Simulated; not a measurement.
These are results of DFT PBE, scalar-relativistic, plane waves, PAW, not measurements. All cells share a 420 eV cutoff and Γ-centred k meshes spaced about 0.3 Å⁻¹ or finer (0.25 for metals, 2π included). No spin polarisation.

All energies are static (0 K, no zero-point motion).

Two forms of Al₃Ru₂ were relaxed alike.

A.

```yaml
crystal:
  lattice:
    - [6.70646, 0.00000, 0.00000]
    - [0.00000, 6.70646, 0.00000]
    - [0.00000, 0.00000, 3.09242]
  atoms:
    - { symbol: Al, position: [0.39223, 0.82876, 0.00000] }
    - { symbol: Al, position: [0.00000, 0.00000, 0.00000] }
    - { symbol: Al, position: [0.50000, 0.50000, 0.50000] }
    - { symbol: Al, position: [0.60777, 0.17124, 0.00000] }
    - { symbol: Al, position: [0.17124, 0.39223, 0.00000] }
    - { symbol: Al, position: [0.82876, 0.60777, 0.00000] }
    - { symbol: Ru, position: [0.69591, 0.87848, 0.50000] }
    - { symbol: Ru, position: [0.30409, 0.12152, 0.50000] }
    - { symbol: Ru, position: [0.12152, 0.69591, 0.50000] }
    - { symbol: Ru, position: [0.87848, 0.30409, 0.50000] }
```

B.

```yaml
crystal:
  lattice:
    - [-1.55010, 1.55010, 7.18451]
    - [1.55010, -1.55010, 7.18451]
    - [1.55010, 1.55010, -7.18451]
  atoms:
    - { symbol: Al, position: [0.19401, 0.19401, 0.00000] }
    - { symbol: Al, position: [0.80599, 0.80599, 0.00000] }
    - { symbol: Al, position: [0.00000, 0.00000, 0.00000] }
    - { symbol: Ru, position: [0.60586, 0.60586, 0.00000] }
    - { symbol: Ru, position: [0.39414, 0.39414, 0.00000] }
```

**Question.** Which form is favoured at zero pressure, and by what margin per atom?

**Answer.** B is lower, by 55 meV/atom. A has space group P4/m (No. 83), 13.9 Å³/atom and no gap on its mesh; B has Al and Ru ordered on bcc sites, space group I4/mmm (No. 139), 13.8 Å³/atom and no gap. Counting all near atoms (those within 1.25 times the shortest distance at each site; a plus sign parts nearer from farther groups; a slash parts the counts of unlike sites), A has Al 12/14, Ru 14 and B has Al 10+4/14, Ru 14. Both come from trial cells of a structure search.

Trial moments fell under 0.15 μB along the way in P4/m and I4/mmm; another start might hold them. With atoms moved at random, A and B came back.

Wall-clock times, where recorded: PBE single point (2 runs, 5 to 10 atoms), 19 to 39 s each on one thread; PBE cell relaxation (2 runs, 5 to 10 atoms), 99 s to 2.5 min each on one thread; PBE phonon run, 7.5 min on 3 threads. They ran on Intel Xeon Platinum 8488C (Sapphire Rapids). Launch command of the longest: `dft run input.yaml --threads 3 --pin off --max-ram 7680MiB --backend cpu --events-out ev --progress --plain --runs-dir out`. This isn't a like-for-like benchmark. The hosts were shared with other jobs. The program was a development build.
